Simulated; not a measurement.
# ZnSnN2 (wurtzite-type ZnSnN2, cations shuffled on the ordered cell's sites): levels of theory, part 2 of 2

The task, for ZnSnN2 (wurtzite-type ZnSnN2, cations shuffled on the ordered cell's sites): compare levels of theory; the runs are relaxing cell and atoms and single point.

DFT PBEsol, scalar-relativistic, plane waves, PAW, and further levels as typed in the inputs. Earlier steps stand in the parts before.

## Step 3: Single point: PBE, mesh 3×5×6

It takes the final geometry of step 2.

Contents of input.yaml:

```yaml
crystal:
  lattice:
    - [11.6259961055, -0.0199873532, 0.0079585398]
    - [-0.011501332, 6.7967113047, 8.68576e-05]
    - [0.0037252652, 7.06543e-05, 5.4940802615]
  atoms:
    - { symbol: Zn, position: [0.2939961012, 0.8780456065, 0.9887625743] }
    - { symbol: Zn, position: [0.4450653243, 0.3753988241, 0.5095005414] }
    - { symbol: Zn, position: [0.3007815329, 0.3729368945, 0.993805312] }
    - { symbol: Zn, position: [0.2180736551, 0.6182119995, 0.5018645445] }
    - { symbol: Zn, position: [0.0577320756, 0.1206437907, 1.0022200558] }
    - { symbol: Zn, position: [0.5160433318, 0.6177210585, 0.9964775258] }
    - { symbol: Zn, position: [0.9674437294, 0.8774019101, 0.5110032746] }
    - { symbol: Zn, position: [0.5151375483, 0.1299333907, 0.998075611] }
    - { symbol: Sn, position: [0.2145921594, 0.130643759, 0.5022195155] }
    - { symbol: Sn, position: [0.0622500308, 0.6341001933, 1.0029040998] }
    - { symbol: Sn, position: [0.4483210025, 0.8700921713, 0.5062166087] }
    - { symbol: Sn, position: [0.8025023493, 0.8754250581, 1.0035223221] }
    - { symbol: Sn, position: [0.6912354782, 0.1209808345, 0.5019712239] }
    - { symbol: Sn, position: [0.970770687, 0.3736649092, 0.5014524606] }
    - { symbol: Sn, position: [0.7932013821, 0.3765346827, 0.9945150795] }
    - { symbol: Sn, position: [0.6925832276, 0.6281644142, 0.5022331836] }
    - { symbol: "N", position: [0.2889429579, 0.3783589934, 0.3605739445] }
    - { symbol: "N", position: [0.2204390301, 0.6232443883, 0.8655102144] }
    - { symbol: "N", position: [0.4625289381, 0.8734951006, 0.8771265545] }
    - { symbol: "N", position: [0.0392154518, 0.1202224651, 0.371863517] }
    - { symbol: "N", position: [0.2854112928, 0.8718880893, 0.3620102606] }
    - { symbol: "N", position: [0.2132288671, 0.1264783687, 0.875918666] }
    - { symbol: "N", position: [0.4648174808, 0.3733252331, 0.8633647274] }
    - { symbol: "N", position: [0.03792757, 0.6312298872, 0.3786234893] }
    - { symbol: "N", position: [0.7886847536, 0.374076833, 0.3828358436] }
    - { symbol: "N", position: [0.7100362826, 0.6286940434, 0.8826032836] }
    - { symbol: "N", position: [0.9671321592, 0.8773625025, 0.8797084762] }
    - { symbol: "N", position: [0.5315410349, 0.1242144649, 0.366313502] }
    - { symbol: "N", position: [0.7905515012, 0.8758896892, 0.3870785842] }
    - { symbol: "N", position: [0.7135067723, 0.1220648648, 0.8809717062] }
    - { symbol: "N", position: [0.9635628002, 0.3785520494, 0.8836459648] }
    - { symbol: "N", position: [0.5327434922, 0.6210035304, 0.3651154127] }
scf:
  occupations: { method: gaussian, width: 0.05 }
output:
  forces: false
  stress: false
  eigenvalues: true
kpoints:
  mp_grid: { grid: [3, 5, 6] }
hamiltonian:
  xc: pbe
```

Launch:

```sh
$ dft run input.yaml --threads 8 --pin off --max-ram 32768MiB --backend cpu --events-out ev --progress --plain --runs-dir out
```

Log, cut to the lines that bear on the results:

```text
Warning: RAYON_NUM_THREADS=8 ignored (pool sized by the plan → 8); use --threads N
[...]
Pseudopotentials: kind: paw
Pseudopotential: Zn, paw, valence charge 12, recommended cutoff 420 eV (normal), Zn.paw
Pseudopotential: Sn, paw, valence charge 14, recommended cutoff 420 eV (normal), Sn.paw
Pseudopotential: N, paw, valence charge 5, recommended cutoff 420 eV (normal), N.paw
Functional definition: PBE
[...]
Crystal: 32 atoms, lattice volume = 434.133 Å³
Basis set: ecut = 420 eV, 8527 PW (Γ)
Bands: 176, of which v1, the nominal top of the filled ones, is band 144 counted from 1 (143 counted from 0)
Symmetry: 1 space group operations
Space group: P1 (ITA 1), of the structure as read, at distance tolerance 7.6e-5 Å
k-points: 46 of 90 (time reversal used)
[...]
SCF iter   1: F=—  HF=-80883.682393 eV  |F-HF|=—  |Δ(HF+E_count)|=         —  Δρ=5.13e-3  dr2=4.57e-1  ethr=1.77e-3  ⟨swp⟩=6.0  Hψ=34223  notcnv=0  defer=444
[...]
SCF iter  13: F=-80883.628321 eV  HF=-80883.628321 eV  |F-HF|=4.91e-8  |Δ(HF+E_count)|=   3.72e-8  Δρ=1.96e-6  dr2=4.97e-8  ethr=3.47e-11  ⟨swp⟩=3.0  Hψ=16786  notcnv=0
[...]
SCF converged after 13 iterations
Free energy (F): -80883.628321 eV
[...]
E sigma→0 (E₀):  -80883.626193 eV
Entropy (-TS):   -0.004255 eV (-0.133 meV/atom)
Fermi energy:    10.701548 eV
[...]
--- Band table (eV; the first three rows and the last of 46) ---
[...]
```

Wall time 36 s (8 threads of Intel Xeon 6975P-C (Granite Rapids), shared host); peak memory 4.6 GiB.

## Step 4: Single point: HSE06, mesh 2×2×2

It takes the final geometry of step 2.

input.yaml, as its differences from that of step 3:

```diff
@@ -39,3 +39,3 @@
 scf:
-  occupations: { method: gaussian, width: 0.05 }
+  occupations: { method: gaussian, width: 0.02 }
 output:
@@ -44,5 +44,8 @@
   eigenvalues: true
+  eigenstates:
+    kpoints: [[0, 0, 0], [0.1, 0.0, 0.0], [0.0, 0.1, 0.0], [0.0, 0.0, 0.1]]
+    e_range: [-2, 4]
 kpoints:
-  mp_grid: { grid: [3, 5, 6] }
+  mp_grid: { grid: [2, 2, 2] }
 hamiltonian:
-  xc: pbe
+  xc: hse06
```

Launch:

```sh
$ dft run input.yaml --threads 8 --pin off --max-ram 32768MiB --backend cpu --events-out ev --progress --plain --runs-dir out
```

Log, cut to the lines that bear on the results:

```text
Warning: RAYON_NUM_THREADS=8 ignored (pool sized by the plan → 8); use --threads N
[...]
Pseudopotentials: kind: paw
Pseudopotential: Zn, paw, valence charge 12, recommended cutoff 420 eV (normal), Zn.paw
Pseudopotential: Sn, paw, valence charge 14, recommended cutoff 420 eV (normal), Sn.paw
Pseudopotential: N, paw, valence charge 5, recommended cutoff 420 eV (normal), N.paw
Functional definition: HSE06
[...]
Crystal: 32 atoms, lattice volume = 434.133 Å³
Basis set: ecut = 420 eV, 8527 PW (Γ)
Bands: 176, of which v1, the nominal top of the filled ones, is band 144 counted from 1 (143 counted from 0)
Symmetry: 1 space group operations
Space group: P1 (ITA 1), of the structure as read, at distance tolerance 7.6e-5 Å
k-points: 8
[...]
SCF iter   1: F=—  HF=-80883.708570 eV  |F-HF|=—  |Δ(HF+E_count)|=         —  Δρ=5.33e-3  dr2=3.88e-1  ethr=1.77e-3  ⟨swp⟩=16.6  Hψ=6600  notcnv=1
[...]
hybrid outer 2: dexx = +4.017e-8 eV, tail = 1.24e-7 eV, Δε = 1.70e-4 eV (about 1.74e-4 eV left of the loop's levels)
exact exchange: an outer loop of this run ended on a state whose frontier levels can be filled otherwise, and a further loop was made from that state with electrons moved between them. It converged no lower than the two loops' stops tell apart, in 9 SCF iterations, so its state is not used
NSCF: frozen V_eff on 4 k-points
hybrid SCF converged: 3 outer / 40 inner (+19 warm-up), last move |dexx| = 6.61e-5 eV, tail = 7.36e-7 eV
Stability not checked: this state was not tested for a lower state beside it, because the functional holds exact exchange (a hybrid, or Hartree-Fock), whose exchange loop this test does not read (fock_operator; see scf.lower_state_search)
Free energy (F): -80914.059640 eV
Frozen-core exchange: fock
[...]
E sigma→0 (E₀):  -80914.058320 eV
Entropy (-TS):   -0.002640 eV (-0.083 meV/atom)
Fermi energy:    10.143337 eV
[...]
--- Band table (eV; the first three rows and the last of 8) ---
[...]
```

It took 5.3 min on 8 threads of Intel Xeon 6975P-C (Granite Rapids), shared host; peak memory 10 GiB.

## Step 5: Results

The summary covers parts 1 to 2.

```
step   level  k mesh  volume (Å³/atom)  pressure (GPa)  energy (eV)  gap on the mesh (eV)     time
   2  PBEsol   2×3×4             13.57             0.0   -79898.417                  0.00  2.4 min
   3     PBE   3×5×6             13.57             n/a   -80883.626                  0.00     36 s
   4   HSE06   2×2×2             13.57             n/a   -80914.058                  0.01  5.3 min
```

Totals of different systems or levels have different zeros; only balanced differences at one level mean anything.

```
            quantity                                                                       value
relaxed cell, step 2  a = 5.494 Å, b = 6.797 Å, c = 11.626 Å, α = 90.20°, β = 90.08°, γ = 90.00°
```

In words: The rows set the runs side by side; convergence of the settings was not tested in this session.
